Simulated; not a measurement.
# VO2 (element-swapped structure): how the settings move a single-point run

Question: which choices in the input matter for VO2 (element-swapped structure)?

Method: reference: DFT PBE, plane waves, PAW, scalar-relativistic, collinear spin.

1 further run of the same task is left out (for a known fault of the program).

## (1) The starting structure

The structure is tetragonal, space group P4_2/mnm (No. 136). Conventional cell: a = 4.649 Å, b = 4.649 Å, c = 3.056 Å, α = 90.00°, β = 90.00°, γ = 90.00°. Around V (site symmetry mmm) lie 6 O at 2.00 Å. O (site symmetry m2m) is surrounded by 3 V at 2.00 Å.

Coordinates:

```xyz
6
Lattice="4.6486 0.0000 0.0000 0.0000 4.6486 0.0000 0.0000 0.0000 3.0557" Properties=species:S:1:pos:R:3 pbc="T T T"
V     0.0000    0.0000    0.0000
V     2.3243    2.3243    1.5279
O     1.4132    1.4132    0.0000
O     3.2354    3.2354    0.0000
O     3.7374    0.9111    1.5279
O     0.9111    3.7374    1.5279
```

## (2) The reference run

The input, input.yaml:

```yaml
crystal:
  lattice:
    - [4.64856923, 0.0, 0.0]
    - [0.0, 4.64856923, 0.0]
    - [0.0, 0.0, 3.05574478]
  atoms:
    - { symbol: V, position: [0.0, 0.0, 0.0], spin: -0.9 }
    - { symbol: V, position: [0.5, 0.5, 0.5], spin: -0.9 }
    - { symbol: O, position: [0.304, 0.304, 0.0] }
    - { symbol: O, position: [0.696, 0.696, 0.0] }
    - { symbol: O, position: [0.804, 0.196, 0.5] }
    - { symbol: O, position: [0.196, 0.804, 0.5] }
kpoints:
  mp_grid: { grid: [4, 4, 6], shift: [0, 0, 0] }
magnetization:
  spin_polarized: true
scf:
  occupations: { method: gaussian, width: 0.0185 }
hamiltonian:
  pseudopotentials: { kind: paw }
  xc: pbe
basis:
  ecutwfc: 420
output:
  forces: true
  stress: true
  eigenvalues: true
```

Command:

```sh
$ dft run input.yaml --threads 1 --pin off --max-ram 2560MiB --backend cpu --events-out ev --progress --plain --runs-dir out
```

## (3) Variant: mp_grid.shift [0.5, 0.5, 0.5], dr2_threshold 1.0e-08

Edit input.yaml of step 2 so:

```diff
@@ -13,3 +13,3 @@
 kpoints:
-  mp_grid: { grid: [4, 4, 6], shift: [0, 0, 0] }
+  mp_grid: { grid: [4, 4, 6], shift: [0.5, 0.5, 0.5] }
 magnetization:
@@ -18,2 +18,3 @@
   occupations: { method: gaussian, width: 0.0185 }
+  convergence: { dr2_threshold: 1.0e-08 }
 hamiltonian:
```

## (4) Changing settings: mixing.algorithm anderson, mixing.beta 0.7, xc revpbe

Edit input.yaml of step 2 so:

```diff
@@ -18,5 +18,6 @@
   occupations: { method: gaussian, width: 0.0185 }
+  mixing: { algorithm: anderson, beta: 0.7 }
 hamiltonian:
   pseudopotentials: { kind: paw }
-  xc: pbe
+  xc: revpbe
 basis:
```

## (5) A run with other settings

Edit input.yaml of step 2 so:

```diff
@@ -17,3 +17,5 @@
 scf:
-  occupations: { method: gaussian, width: 0.0185 }
+  occupations: { method: fermi_dirac, width: 0.3 }
+  n_extra_bands: 0
+  max_iter: 50
 hamiltonian:
```

(Steps that only read results are left out.)

What does the calculation give? Wanted: for each run, ending; energy change; pressure; abs. moment; force.

As calculated:

```csv
run,ending,energy change,pressure (GPa),abs. moment (μB),force (eV/Å),cycles,time
reference,converged,0,-19.9,2.69,0.10,13,6.4 s
"1: mp_grid.shift [0.5, 0.5, 0.5], dr2_threshold 1.0e-08",converged,+0.8 meV/atom,-19.9,2.69,0.13,15,3.5 s
"2: mixing.algorithm anderson, mixing.beta 0.7, xc revpbe",converged,not comparable,-16.3,2.77,0.09,13,6.1 s
"3: occupations.method fermi_dirac, occupations.width 0.3, n_extra_bands 0",refused,-,-,-,-,-,0.06 s
```

Residual by cycle in the longest SCF loop of each run; runs are numbered as in the table. The quantity is the density residual dr2, in eV.

```csv
cycle,reference,run 1,run 2
1,1,1.01,1.12
2,0.664,0.666,0.464
4,0.0302,0.0305,0.0281
5,0.00923,0.0101,0.0111
6,0.00411,0.00508,0.00115
7,2.1e-4,3.3e-4,2.5e-4
9,1.2e-5,6.2e-5,4.8e-6
10,5.8e-6,6.4e-5,4.5e-7
11,1.1e-6,5.2e-7,1.7e-7
12,7.4e-8,6.7e-8,2.9e-8
14,-,1.1e-9,-
15,-,1.0e-11,-
```

What this shows: «mp_grid.shift [0.5, 0.5, 0.5], dr2_threshold 1.0e-08» moves the energy by +0.8 meV/atom. The pressure spans -19.9 to -16.3 GPa over the reference and the converged variants. The structure is not at rest: the sound run finds -20 GPa, so these are no properties of the relaxed crystal.  1 of the 3 altered inputs did not end normally.

The reference has limits of its own: its magnetic state comes from one start and may not be the lowest; the structure is made up and not relaxed.
